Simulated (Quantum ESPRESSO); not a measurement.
# Grüneisen parameters and expansion of HfO2 (Fm-3m), part 3 of 8

Aim: how the vibrations of HfO2 shift with volume, and the expansion that follows.

Quantum ESPRESSO 7.5; DFT PBEsol, scalar-relativistic, plane waves, GBRV ultrasoft pseudopotentials.

So far. Step 2 (A first coarse run): The start is under -12 GPa at this level and looks like an insulator or semiconductor on this mesh. Step 3 (Relaxation): After the last step pw.x solved the final cell once more on a basis chosen for it, which moves the energy without moving the atoms.

### Step 4. Self-consistent run

A tight ground state at this cell gives the energy of this member; its pressure is the stress at this cutoff, which can carry an offset from the finite basis.

The input, scf.in:

```
&control
   calculation = 'scf'
   prefix = 'x'
   outdir = './tmp'
   pseudo_dir = './pseudo'
   tprnfor = .true.
   tstress = .true.
/
&system
   ibrav = 0
   nat = 3
   ntyp = 2
   ecutwfc = 45.0
   ecutrho = 270.0
   occupations = 'fixed'
   nbnd = 14
/
&electrons
   conv_thr = 1.0d-12
   mixing_beta = 0.7
   electron_maxstep = 100
/
ATOMIC_SPECIES
 Hf    178.4900  Hf.upf
 O      15.9990  O.upf
CELL_PARAMETERS angstrom
     0.000000000    2.514478716    2.514478716
     2.514478716    0.000000000    2.514478716
     2.514478716    2.514478716    0.000000000
ATOMIC_POSITIONS crystal
 Hf     0.000000000   0.000000000   0.000000000
 O      0.250000000   0.250000000   0.250000000
 O      0.750000000   0.750000000   0.750000000
K_POINTS automatic
 8 8 8 0 0 0
```

The run is started by

```sh
$ OMP_NUM_THREADS=1 mpirun -n 4 pw.x -nk 4 -in scf.in > scf.out
```

Output:

```text
[banner, memory and clock lines left out]
Program PWSCF v.7.5

     Message from routine setup:
     using ibrav=0 with symmetry is DISCOURAGED, use correct ibrav instead

     G-vector sticks info

     bravais-lattice index     =            0
     lattice parameter (alat)  =       6.7199  a.u.
     unit-cell volume          =     214.5707 (a.u.)^3
     number of atoms/cell      =            3
     number of atomic types    =            2
     number of electrons       =        24.00
     number of Kohn-Sham states=           14
     kinetic-energy cutoff     =      45.0000  Ry
     charge density cutoff     =     270.0000  Ry
     scf convergence threshold =      1.0E-12
     mixing beta               =       0.7000
     number of iterations used =            8  plain     mixing
     Exchange-correlation= SLA  PW   PSX  PSC
                           (   1   4  10   8   0   0   0)

     celldm(1)=   6.719885  celldm(2)=   0.000000  celldm(3)=   0.000000
     celldm(4)=   0.000000  celldm(5)=   0.000000  celldm(6)=   0.000000

     crystal axes: (cart. coord. in units of alat)
               a(1) = (   0.000000   0.707107   0.707107 )
               a(2) = (   0.707107   0.000000   0.707107 )
               a(3) = (   0.707107   0.707107   0.000000 )

     reciprocal axes: (cart. coord. in units 2 pi/alat)
               b(1) = ( -0.707107  0.707107  0.707107 )
               b(2) = (  0.707107 -0.707107  0.707107 )
               b(3) = (  0.707107  0.707107 -0.707107 )

     PseudoPot. # 1 for Hf read from file:
     ./pseudo/Hf.upf
     Pseudo is Ultrasoft + core correction, Zval = 12.0
     Using radial grid of  921 points,  8 beta functions with:
                l(1) =   0
                l(2) =   0
                l(3) =   0
                l(4) =   1
                l(5) =   1
                l(6) =   2
                l(7) =   2
                l(8) =   3
     Q(r) pseudized with  6 coefficients,  rinner =    1.200   1.200   1.200
                                                       1.200   1.200   1.200
                                                       1.200

     PseudoPot. # 2 for O  read from file:
     ./pseudo/O.upf
     Pseudo is Ultrasoft + core correction, Zval =  6.0
     Using radial grid of  737 points,  5 beta functions with:
                l(1) =   0
                l(2) =   0
                l(3) =   1
                l(4) =   1
                l(5) =   2
     Q(r) pseudized with  8 coefficients,  rinner =    0.900   0.900   0.900
                                                       0.900   0.900

     atomic species   valence    mass     pseudopotential
     Hf               12.00   178.49000     Hf( 1.00)
     O                 6.00    15.99900     O ( 1.00)

     48 Sym. Ops., with inversion, found

   Cartesian axes

     site n.     atom                  positions (alat units)
         1        Hf     tau(   1) = (   0.0000000   0.0000000   0.0000000  )
         2        O      tau(   2) = (   0.3535534   0.3535534   0.3535534  )
         3        O      tau(   3) = (   1.0606602   1.0606602   1.0606602  )

     number of k points=    29
                       cart. coord. in units 2pi/alat
        k(    1) = (   0.0000000   0.0000000   0.0000000), wk =   0.0039062
        k(    2) = (   0.0883883   0.0883883  -0.0883883), wk =   0.0312500
        k(    3) = (   0.1767767   0.1767767  -0.1767767), wk =   0.0312500
        k(    4) = (   0.2651650   0.2651650  -0.2651650), wk =   0.0312500
        k(    5) = (  -0.3535534  -0.3535534   0.3535534), wk =   0.0156250
        k(    6) = (   0.1767767   0.0000000   0.0000000), wk =   0.0234375
        k(    7) = (   0.2651650   0.0883883  -0.0883883), wk =   0.0937500
        k(    8) = (   0.3535534   0.1767767  -0.1767767), wk =   0.0937500
        k(    9) = (  -0.2651650  -0.4419417   0.4419417), wk =   0.0937500
        k(   10) = (  -0.1767767  -0.3535534   0.3535534), wk =   0.0937500
        k(   11) = (  -0.0883883  -0.2651650   0.2651650), wk =   0.0937500
        k(   12) = (   0.0000000  -0.1767767   0.1767767), wk =   0.0468750
        k(   13) = (   0.3535534   0.0000000   0.0000000), wk =   0.0234375
        k(   14) = (   0.4419417   0.0883883  -0.0883883), wk =   0.0937500
        k(   15) = (  -0.1767767  -0.5303301   0.5303301), wk =   0.0937500
        k(   16) = (  -0.0883883  -0.4419417   0.4419417), wk =   0.0937500
[...]
k(   22) = (   0.3535534   0.1767767   0.0000000), wk =   0.0937500
        k(   23) = (  -0.2651650  -0.4419417   0.6187184), wk =   0.1875000
        k(   24) = (  -0.1767767  -0.3535534   0.5303301), wk =   0.0937500
        k(   25) = (  -0.1767767  -0.5303301   0.7071068), wk =   0.0937500
        k(   26) = (  -0.0883883  -0.4419417   0.6187184), wk =   0.1875000
        k(   27) = (   0.0000000  -0.3535534   0.5303301), wk =   0.0937500
        k(   28) = (  -0.7071068   0.1767767  -0.0000000), wk =   0.0468750
        k(   29) = (  -0.7071068   0.3535534   0.0000000), wk =   0.0234375

     Dense  grid:    16145 G-vectors     FFT dimensions: (  36,  36,  36)

     Smooth grid:     8801 G-vectors     FFT dimensions: (  30,  30,  30)

     Initial potential from superposition of free atoms

     starting charge      22.0000, renormalised to      24.0000

     negative rho (up, down):  1.186E-01 0.000E+00
     Starting wfcs are   21 randomized atomic wfcs

     per-process dynamical memory:    28.6 Mb

     Self-consistent Calculation

     iteration #  1     ecut=    45.00 Ry     beta= 0.70
     Davidson diagonalization with overlap
     ethr =  1.00E-02,  avg # of iterations =  2.0

     negative rho (up, down):  1.117E-01 0.000E+00

     total energy              =    -223.16956897 Ry
     estimated scf accuracy    <       1.04615254 Ry

     iteration #  2     ecut=    45.00 Ry     beta= 0.70
     Davidson diagonalization with overlap
     ethr =  4.36E-03,  avg # of iterations =  3.0

     negative rho (up, down):  1.141E-01 0.000E+00

     total energy              =    -223.34105554 Ry
     estimated scf accuracy    <       0.52240858 Ry

     iteration #  3     ecut=    45.00 Ry     beta= 0.70
     Davidson diagonalization with overlap
     ethr =  2.18E-03,  avg # of iterations =  2.1

     negative rho (up, down):  1.158E-01 0.000E+00

     total energy              =    -223.47868848 Ry
     estimated scf accuracy    <       0.01687000 Ry

     iteration #  4     ecut=    45.00 Ry     beta= 0.70
     Davidson diagonalization with overlap
     ethr =  7.03E-05,  avg # of iterations =  3.4

     negative rho (up, down):  1.169E-01 0.000E+00

[...]
negative rho (up, down):  1.170E-01 0.000E+00

     total energy              =    -223.48150593 Ry
     estimated scf accuracy    <          2.3E-09 Ry

     iteration # 13     ecut=    45.00 Ry     beta= 0.70
     Davidson diagonalization with overlap
     ethr =  9.54E-12,  avg # of iterations =  2.1

     negative rho (up, down):  1.170E-01 0.000E+00

     total energy              =    -223.48150593 Ry
     estimated scf accuracy    <          2.0E-10 Ry

     iteration # 14     ecut=    45.00 Ry     beta= 0.70
     Davidson diagonalization with overlap
     ethr =  8.13E-13,  avg # of iterations =  3.9

     negative rho (up, down):  1.170E-01 0.000E+00

     total energy              =    -223.48150593 Ry
     estimated scf accuracy    <          1.3E-10 Ry

     iteration # 15     ecut=    45.00 Ry     beta= 0.70
     Davidson diagonalization with overlap
     ethr =  5.47E-13,  avg # of iterations =  2.0

     negative rho (up, down):  1.170E-01 0.000E+00

     total energy              =    -223.48150593 Ry
     estimated scf accuracy    <          1.5E-11 Ry

     iteration # 16     ecut=    45.00 Ry     beta= 0.70
     Davidson diagonalization with overlap
     ethr =  1.00E-13,  avg # of iterations =  3.7

     negative rho (up, down):  1.170E-01 0.000E+00

     total energy              =    -223.48150593 Ry
     estimated scf accuracy    <          8.3E-12 Ry

     iteration # 17     ecut=    45.00 Ry     beta= 0.70
     Davidson diagonalization with overlap
     ethr =  1.00E-13,  avg # of iterations =  1.1

     negative rho (up, down):  1.170E-01 0.000E+00

     End of self-consistent calculation

          k = 0.0000 0.0000 0.0000 (  1067 PWs)   bands (ev):

   -48.1662 -16.6964 -16.6964 -16.6964  -6.0793  -2.8475   7.1702   7.1702
     7.1702  12.0918  12.0918  12.0918  16.6098  16.6098

          k = 0.0884 0.0884-0.0884 (  1085 PWs)   bands (ev):

   -48.1638 -16.7754 -16.7050 -16.7050  -5.8540  -3.0353   7.3269   7.3269
     7.6127  11.6253  11.7917  11.7917  16.9203  16.9203

          k = 0.1768 0.1768-0.1768 (  1089 PWs)   bands (ev):

   -48.1579 -16.9577 -16.7256 -16.7256  -5.3262  -3.4039   7.7123   7.7123
     8.6312  10.7026  11.2526  11.2526  17.3819  17.3819

          k = 0.2652 0.2652-0.2652 (  1101 PWs)   bands (ev):

   -48.1521 -17.1296 -16.7459 -16.7459  -4.8949  -3.5870   8.0900   8.0900
     9.5562   9.9125  10.9159  10.9159  17.4620  17.4620

          k =-0.3536-0.3536 0.3536 (  1104 PWs)   bands (ev):

   -48.1497 -17.1979 -16.7543 -16.7543  -4.7936  -3.5595   8.2335   8.2335
     9.5999   9.8939  10.8400  10.8400  17.3805  17.3805

          k = 0.1768 0.0000 0.0000 (  1082 PWs)   bands (ev):

   -48.1630 -16.7821 -16.7176 -16.7176  -5.7742  -3.0991   7.3507   7.3507
     7.8429  10.7466  12.1209  12.1209  16.8170  17.0719

          k = 0.2652 0.0884-0.0884 (  1097 PWs)   bands (ev):

   -48.1583 -16.9167 -16.7410 -16.7399  -5.3288  -3.4132   7.6436   7.6635
     8.7573   9.7407  11.7806  11.8827  17.1792  17.4116

          k = 0.3536 0.1768-0.1768 (  1094 PWs)   bands (ev):

   -48.1524 -17.0770 -16.7744 -16.7613  -4.8300  -3.6656   7.9674   8.0377
     9.1408   9.8333  11.2193  11.4118  17.4340  17.5362

          k =-0.2652-0.4419 0.4419 (  1101 PWs)   bands (ev):

   -48.1489 -17.1679 -16.8052 -16.7668  -4.6478  -3.6520   7.9644   8.3629
     9.0011  10.4552  10.8778  11.1128  17.3968  17.5278

          k =-0.1768-0.3536 0.3536 (  1095 PWs)   bands (ev):

   -48.1497 -17.1445 -16.8128 -16.7544  -4.6778  -3.6687   7.8546   8.4769
     9.1975  10.2783  10.4033  11.4922  17.2351  17.7301

          k =-0.0884-0.2652 0.2652 (  1094 PWs)   bands (ev):

   -48.1544 -17.0211 -16.7900 -16.7313  -4.9893  -3.5972   7.6688   8.1509
     9.4228   9.8342  10.4660  11.9160  17.1902  17.7823

          k = 0.0000-0.1768 0.1768 (  1087 PWs)   bands (ev):

   -48.1602 -16.8685 -16.7444 -16.7107  -5.5191  -3.2838   7.4466   7.6333
     8.3161  10.7431  11.0736  12.1451  17.0220  17.4218

          k = 0.3536 0.0000 0.0000 (  1094 PWs)   bands (ev):

   -48.1552 -16.9762 -16.7684 -16.7684  -4.9967  -3.6289   7.8783   7.8783
     8.4964   9.5565  12.0301  12.0301  17.2708  17.3691

          k = 0.4419 0.0884-0.0884 (  1087 PWs)   bands (ev):

   -48.1505 -17.0801 -16.8130 -16.7916  -4.5216  -3.8721   7.5736   8.2708
     8.3428  10.6422  11.6501  11.6758  17.2198  17.6844

          k =-0.1768-0.5303 0.5303 (  1096 PWs)   bands (ev):

   -48.1469 -17.1289 -16.8882 -16.7971  -4.3072  -3.8627   7.2438   8.5343
     8.6843  10.9763  11.3403  11.4835  17.2506  17.8839

          k =-0.0884-0.4419 0.4419 (  1102 PWs)   bands (ev):

   -48.1466 -17.0978 -16.9487 -16.7819  -4.3209  -3.8226   7.3987   8.4877
     9.0708  10.0792  11.3068  11.7770  17.1615  18.0682

          k = 0.0000-0.3536 0.3536 (  1097 PWs)   bands (ev):

[...]
k = 0.5303-0.0000 0.0000 (  1090 PWs)   bands (ev):

[...]
k =-0.0884-0.6187 0.6187 (  1098 PWs)   bands (ev):

[...]
k = 0.0000-0.5303 0.5303 (  1101 PWs)   bands (ev):

[...]
k =-0.7071 0.0000 0.0000 (  1106 PWs)   bands (ev):

[...]
k = 0.3536 0.1768 0.0000 (  1090 PWs)   bands (ev):

   -48.1536 -17.0126 -16.8087 -16.7518  -4.8656  -3.6843   7.7185   8.1862
[...]
k =-0.2652-0.4419 0.6187 (  1090 PWs)   bands (ev):

   -48.1489 -17.0967 -16.8730 -16.7750  -4.4665  -3.8277   7.7063   8.2776
[...]
k =-0.1768-0.3536 0.5303 (  1108 PWs)   bands (ev):

   -48.1469 -17.1297 -16.8988 -16.7866  -4.3942  -3.7742   7.7014   8.0969
[...]
k =-0.1768-0.5303 0.7071 (  1084 PWs)   bands (ev):

   -48.1470 -17.1286 -16.8723 -16.8127  -4.1355  -4.0359   6.9972   8.3135
     8.9269  11.0030  11.5632  11.6806  17.1400  17.9312

          k =-0.0884-0.4419 0.6187 (  1097 PWs)   bands (ev):

   -48.1450 -17.1043 -16.9606 -16.8214  -4.1201  -3.9069   7.0039   8.0410
     9.4675  10.4401  11.3943  12.1944  17.3136  18.0390

          k = 0.0000-0.3536 0.5303 (  1100 PWs)   bands (ev):

   -48.1458 -17.0568 -16.9989 -16.8031  -4.1516  -3.9330   7.4732   7.8083
     9.6267   9.9447  11.5062  11.9483  17.3052  18.0269

          k =-0.7071 0.1768-0.0000 (  1094 PWs)   bands (ev):

   -48.1442 -17.1716 -16.8984 -16.8409  -4.1702  -3.7999   6.3622   8.5602
     9.4201  10.8099  11.2032  12.6164  16.9443  18.2550

          k =-0.7071 0.3536 0.0000 (  1084 PWs)   bands (ev):

   -48.1442 -17.0373 -17.0373 -16.8423  -3.9812  -3.9812   7.2418   7.4662
    10.0810  10.0810  11.2819  12.5024  17.5813  17.9598

     highest occupied, lowest unoccupied level (ev):    12.7205   16.4941

!    total energy              =    -223.48150593 Ry
     estimated scf accuracy    <          5.3E-13 Ry

     The total energy is the sum of the following terms:
     one-electron contribution =     -23.83035451 Ry
     hartree contribution      =      27.06317445 Ry
     xc contribution           =     -89.94695133 Ry
     ewald contribution        =    -136.76737455 Ry

     convergence has been achieved in  17 iterations

     negative rho (up, down):  1.170E-01 0.000E+00

     Forces acting on atoms (cartesian axes, Ry/au):

     atom    1 type  1   force =     0.00000000    0.00000000   -0.00000000
     atom    2 type  2   force =     0.00000000    0.00000000    0.00000000
     atom    3 type  2   force =    -0.00000000    0.00000000    0.00000000

     Total force =     0.000000     Total SCF correction =     0.000000

     Computing stress (Cartesian axis) and pressure

     negative rho (up, down):  1.170E-01 0.000E+00
          total   stress  (Ry/bohr**3)                   (kbar)     P=        0.27
   0.00000185  -0.00000000  -0.00000000            0.27       -0.00       -0.00
  -0.00000000   0.00000185  -0.00000000           -0.00        0.27       -0.00
  -0.00000000  -0.00000000   0.00000185           -0.00       -0.00        0.27

     XML data file, charge density, pseudopotentials, collected wavefunctions
```

It took 6.6 s on 4 MPI ranks of Arm Neoverse V1, shared host; 26 s of CPU time.

On a basis chosen for the relaxed cell the pressure is 0.027 GPa, small enough for phonons.

[end of part 3 of 8]

[Logs are printed without paths, hosts, clocks, repeated set-up lines and the standing remarks that a program may print on its own settings, such as how far it seeks lower states.]

[Hosts, paths, dates, database ids (printed as entryN), source tags and the programs' standing remarks are cut or masked in the printed files.]

[A step with changed settings may run another functional than the one named; its input shows which.]

[Of the runs on displaced cells, only some may be shown.]
